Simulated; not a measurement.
Computed with an electronic-structure code, DFT PBE, scalar-relativistic, plane waves, PAW. Settings: cutoff 420 eV, Γ-centred meshes spaced at most about 0.3 Å⁻¹, and about 0.25 Å⁻¹ or finer for metals (2π included), Gaussian smearing. No spin polarisation.

All energies are static (0 K, no zero-point motion).

Problem. Order these relaxed structures of ScGa5 by energy, lowest first, with the energy over the lowest of them.
A.

```cif
data_structure
_symmetry_space_group_name_H-M 'P-6m2'
_symmetry_Int_Tables_number 187
_cell_length_a 3.1845
_cell_length_b 3.1845
_cell_length_c 13.2828
_cell_angle_alpha 90.000
_cell_angle_beta 90.000
_cell_angle_gamma 120.000
_cell_volume 116.65
loop_
_atom_site_label
_atom_site_type_symbol
_atom_site_symmetry_multiplicity
_atom_site_Wyckoff_symbol
_atom_site_fract_x
_atom_site_fract_y
_atom_site_fract_z
_atom_site_occupancy
Sc1 Sc 1 f 0.66667 0.33333 0.50000 1
Ga1 Ga 2 g 0.00000 0.00000 0.67080 1
Ga2 Ga 2 i 0.66667 0.33333 0.83077 1
Ga3 Ga 1 a 0.00000 0.00000 0.00000 1
```

B.

```cif
data_structure
_symmetry_space_group_name_H-M 'P6/mmm'
_symmetry_Int_Tables_number 191
_cell_length_a 4.5715
_cell_length_b 4.5715
_cell_length_c 5.9374
_cell_angle_alpha 90.000
_cell_angle_beta 90.000
_cell_angle_gamma 120.000
_cell_volume 107.46
loop_
_atom_site_label
_atom_site_type_symbol
_atom_site_symmetry_multiplicity
_atom_site_Wyckoff_symbol
_atom_site_fract_x
_atom_site_fract_y
_atom_site_fract_z
_atom_site_occupancy
Sc1 Sc 1 b 0.00000 0.00000 0.50000 1
Ga1 Ga 4 h 0.33333 0.66667 0.76533 1
Ga2 Ga 1 a 0.00000 0.00000 0.00000 1
```

C.

```cif
data_structure
_symmetry_space_group_name_H-M 'P6_322'
_symmetry_Int_Tables_number 182
_cell_length_a 5.1774
_cell_length_b 5.1774
_cell_length_c 9.5905
_cell_angle_alpha 90.000
_cell_angle_beta 90.000
_cell_angle_gamma 120.000
_cell_volume 222.64
loop_
_atom_site_label
_atom_site_type_symbol
_atom_site_symmetry_multiplicity
_atom_site_Wyckoff_symbol
_atom_site_fract_x
_atom_site_fract_y
_atom_site_fract_z
_atom_site_occupancy
Sc1 Sc 2 c 0.33333 0.66667 0.25000 1
Ga1 Ga 2 b 0.00000 0.00000 0.25000 1
Ga2 Ga 6 g 0.66590 0.00000 0.50000 1
Ga3 Ga 2 d 0.33333 0.66667 0.75000 1
```

Solution. B (0 meV/atom), C (53 meV/atom), A (154 meV/atom). Forms: B P6/mmm; C P6_322; A P-6m2. Counting all near atoms (those within 1.25 times the shortest distance at each site; a slash parts the counts of unlike sites): B has Sc 14, Ga 11/14; C has Sc 12, Ga 12; A has Sc 12, Ga 12. All come from invented guesses. The lowest form computed isn't among them: it has space group P4/mmm (No. 123), 18.7 Å³/atom and lies 14 meV/atom below the best shown.

Cells relaxed within their symmetry can be saddle points. Some structure types and database cells were kept out of the candidates from the start, so a known form may be missing.
